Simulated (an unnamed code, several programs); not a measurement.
Energy against volume for an ordered 4-atom cell of LuAlN₂ on the rocksalt lattice (R-3m), at fixed shape and fractional coordinates, computed by several methods (PBE and r2SCAN, where shown, with plane waves in the unnamed code); the cell shown is that of r2SCAN. With free coordinates or axes held, a curve is too stiff, and on another method's shape its minimum isn't the method's own volume. Space group R-3m (No. 166), trigonal; conventional cell a = 3.140 Å, c = 15.186 Å, 10.81 Å³ an atom. Around Al lie 6 N at 2.13 Å; around Lu lie 6 N at 2.30 Å; around N lie 3 Al at 2.13 Å and 3 Lu at 2.30 Å. Spin-unpolarised throughout. Whether this structure exists isn't addressed. Energies count from each curve's lowest point; fits are third-order Birch-Murnaghan.

```cif
data_structure
_symmetry_space_group_name_H-M 'R-3m:H'
_symmetry_Int_Tables_number 166
_cell_length_a 3.1400
_cell_length_b 3.1400
_cell_length_c 15.1860
_cell_angle_alpha 90.000
_cell_angle_beta 90.000
_cell_angle_gamma 120.000
_cell_volume 129.67
loop_
_atom_site_label
_atom_site_type_symbol
_atom_site_symmetry_multiplicity
_atom_site_Wyckoff_symbol
_atom_site_fract_x
_atom_site_fract_y
_atom_site_fract_z
_atom_site_occupancy
Al1 Al 3 a 0.00000 0.00000 0.00000 1
Lu1 Lu 3 b 0.33333 0.66667 0.16667 1
N1 N 6 c 0.00000 0.00000 0.25952 1
```

r2SCAN, on the shape of its own relaxed cell:
```
V (Å³/atom)  E (meV/atom)
     10.158         29.71
     10.482          7.04
     10.806          0.00
     11.130          6.36
     11.454         24.22
```
V₀ = 10.81 Å³ an atom and B₀ = 220 GPa.

light PBE (260 eV and a coarse mesh), on the shape of the cell shown:

| V (Å³/atom) | E (meV/atom) |
| --- | --- |
| 9.941 | 104.37 |
| 10.374 | 42.42 |
| 10.806 | 0.00 |
| 11.238 | 18.91 |
| 11.670 | 35.47 |
| 12.103 | 73.60 |

The points scatter about the fit by more than 0.3 meV an atom, since at so low a cutoff the number of plane waves jumps with the volume, so no fit is quoted.

**Question.** PBE, on the shape of its own relaxed cell, gives

| V (Å³/atom) | E (meV/atom) |
| --- | --- |
| 10.367 | 27.74 |
| 10.698 | 6.56 |
| 11.028 | 0.00 |
| 11.359 | 5.92 |
| 11.690 | 22.51 |

What equilibrium volume and bulk modulus follow?

**Answer.** V₀ = 11.03 Å³ an atom and B₀ = 201 GPa.

Wall times with 4 atoms in the input, where recorded: PBE single point (11 runs), 0.45 to 2 s each; r2SCAN single point (5 runs), 4.2 to 4.3 s each. They ran on 2 threads of Arm Neoverse V2. Launch command: `dft run input.yaml --threads 2 --pin off --max-ram 2764MiB --backend cpu --events-out ev --progress --plain --runs-dir out`. This isn't a like-for-like benchmark. The hosts were shared with other jobs. The unnamed code was a development build.
